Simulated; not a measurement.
## Equation of state of strontium, hcp

Method: DFT, PBE, plane waves (420 eV) with PAW, scalar-relativistic.

The cell is scaled uniformly from the relaxed one, with fractional coordinates and shape fixed. Energies are extrapolated to zero smearing, pressures are those at the given smearing. Magnetic state: spin not included.

```csv
V (Å³/atom),E − E₀ (meV/atom),P (GPa)
48.665,33.3,1.80
50.877,13.9,1.10
53.089,3.2,0.51
55.302,0.0,0.00
57.514,3.1,-0.43
59.726,11.7,-0.79
61.938,24.9,-1.10
```

Task: Fit a third-order Birch-Murnaghan equation.

Result: V₀ = 55.25 Å³/atom, B₀ = 11.5 GPa, B₀′ = 3.0.

Timing: 7 timed runs behind this (PBE equation of state) needed 5.1 to 9.5 s of wall time each (median 5.7 s), on one thread of Intel Xeon Platinum 8259CL (Skylake/Cascade Lake). Shared hosts; development build.
